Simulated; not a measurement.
An input and the part of its output that reports the observables at the nuclei.

The cell is an entry of the Crystallography Open Database (COD), relaxed with PBE at fixed cell and then changed (volume scaled by 0.96, ions relaxed).

```yaml
crystal:
  lattice:
    - [3.4487509647, 0.0, 0.0]
    - [0.0, 6.1970977004, 0.0]
    - [0.0, 0.0, 13.8798415543]
  atoms:
    - { symbol: Te, position: [0.5, 0.7032524024, 0.9037856057] }
    - { symbol: Te, position: [0.0, 0.2967475976, 0.4037856057] }
    - { symbol: Te, position: [0.0, 0.6463036888, 0.6565221686] }
    - { symbol: Te, position: [0.5, 0.3536963112, 0.1565221686] }
    - { symbol: Te, position: [0.5, 0.1506147525, 0.6108520557] }
    - { symbol: Te, position: [0.0, 0.8493852475, 0.1108520557] }
    - { symbol: Te, position: [0.0, 0.1968830421, 0.8582644204] }
    - { symbol: Te, position: [0.5, 0.8031169579, 0.3582644204] }
    - { symbol: W, position: [0.0, 0.4538745532, 0.0151559908] }
    - { symbol: W, position: [0.5, 0.5461254468, 0.5151559908] }
    - { symbol: W, position: [0.5, 0.0986605841, -0.0003802412] }
    - { symbol: W, position: [0.0, 0.9013394159, 0.4996197588] }
kpoints:
  mp_grid: { grid: [12, 7, 3] }
scf:
  occupations: { method: fermi_dirac, width: 0.05 }
hamiltonian:
  xc: pbe
  pseudopotentials: { kind: paw }
output:
  forces: true
  stress: true
  populations: true
  efg: { contact_densities: true }
  write_density: true
  write_potential: true
  elf: true
  volumetric_format: npy
relax:
  f_tol: 0.02
  max_steps: 60
```

```sh
dft run input.yaml --threads 4 --pin off --max-ram 8192MiB --backend cpu --events-out ev --progress --plain --runs-dir out
```

The run relaxes the ions first, and the block belongs to the relaxed positions.

Of the output, the block on the nuclei alone is shown; the set-up, the SCF iterations, energies, forces and stress are cut. One atom of each set with nearly equal values is shown.

```
--- PAW observables at the nuclei: V_zz in 10²¹ V/m², potentials from the cell's mean, atoms counted from 1 ---
  atom   1  Te V_zz =   +21.466982   η = 0.9835   by run symmetry: allowed
            electrostatic potential = -8653.433602 V   contact ρ = 1468739.540865 e/Å³
  atom   3  Te V_zz =   +10.894772   η = 0.9588   by run symmetry: allowed
            electrostatic potential = -8653.260531 V   contact ρ = 1468745.794360 e/Å³
  atom   5  Te V_zz =   +21.753499   η = 0.9920   by run symmetry: allowed
            electrostatic potential = -8653.421929 V   contact ρ = 1468739.316237 e/Å³
  atom   7  Te V_zz =   +11.221223   η = 0.7470   by run symmetry: allowed
            electrostatic potential = -8653.247060 V   contact ρ = 1468744.772830 e/Å³
  atom   9  W  V_zz =   -16.176776   η = 0.6626   by run symmetry: allowed
            electrostatic potential = -14808.732586 V   contact ρ = 8821988.103836 e/Å³
  atom  11  W  V_zz =   -16.667641   η = 0.6710   by run symmetry: allowed
            electrostatic potential = -14808.736618 V   contact ρ = 8821988.819109 e/Å³
```

The relaxation (5 steps) took 2.4 min of wall time (9.5 min of CPU time) and 2.1 GiB at its peak, on 4 threads of Intel Xeon Platinum 8375C CPU @ 2.90GHz (Ice Lake) (x86_64; 16 cores open to the job, memory cap 8.0 GiB, no GPU), a shared host with a load of 0.3 a core.

The run finds no gap above 0.1 eV (a metal, or nearly one), so the gradients can move by 10 % or more with the k-mesh. Without spin–orbit coupling the gradients at and beside Te and W can be off by some per cent, at some sites by more.
